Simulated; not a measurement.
**Formation energy of VRu**

```yaml
crystal:
  lattice:
    - [2.99597, 0.00000, 0.00000]
    - [0.00000, 2.99597, 0.00000]
    - [0.00000, 0.00000, 2.99764]
  atoms:
    - { symbol: V, position: [0.50000, 0.50000, 0.50000] }
    - { symbol: Ru, position: [0.00000, 0.00000, 0.00000] }
```

The cell comes from a relaxation on PAW files under the same functional, begun from a database entry that needn't be the ground state.

Computed with an electronic-structure code; functional r²SCAN, scalar-relativistic. Settings: a Γ-centred 14×14×13 k mesh, Fermi–Dirac smearing of 0.05 eV, spin-polarised from start moments V1 1.5 μB. Methods: LAPW: all electrons, basis error target 0.5 meV/atom; PAW: frozen-core files, cutoff 500 eV; crystal datasets: all electrons, by PAW datasets that the program makes for each cell.

The elements are taken as Ru hcp, V bcc, each relaxed on PAW files under the same functional and computed by the same method as the compound; zero-point and thermal terms are left out.

Other magnetic orders may lie lower. The PAW files were made under PBE.

Task: Give the formation energy by each method, with the residual pressure at this cell and the LAPW gap.

Result: 

| method | ΔE(formation) (eV/atom) | P at this cell (GPa) | gap (eV) |
| --- | --- | --- | --- |
| LAPW | -0.316 | 0.04 | 0.00 |
| PAW | -0.313 | -0.01 | – |
| crystal datasets | -0.316 | 0.01 | – |

Task: Give the LAPW value for one formula unit in kJ/mol.

Result: -0.316 eV/atom × 2 atoms × 96.485 kJ/(mol·eV) = -61.0 kJ/mol, at zero temperature and without zero-point motion.

Task: How does the cell move when LAPW relaxes it further?

Result: The volume goes from 13.453 to 13.457 Å³/atom (+0.03 %).

Run times: 4 timed runs behind this (inputs of 2 atoms) needed 82 s to 9 min of wall time each, on one thread of Arm Neoverse V1. Launch command: `dft run input.yaml --threads 1 --pin off --max-ram 2048MiB --backend cpu --events-out ev --progress --plain --runs-dir out`. The hosts were shared, and the program was a development build.
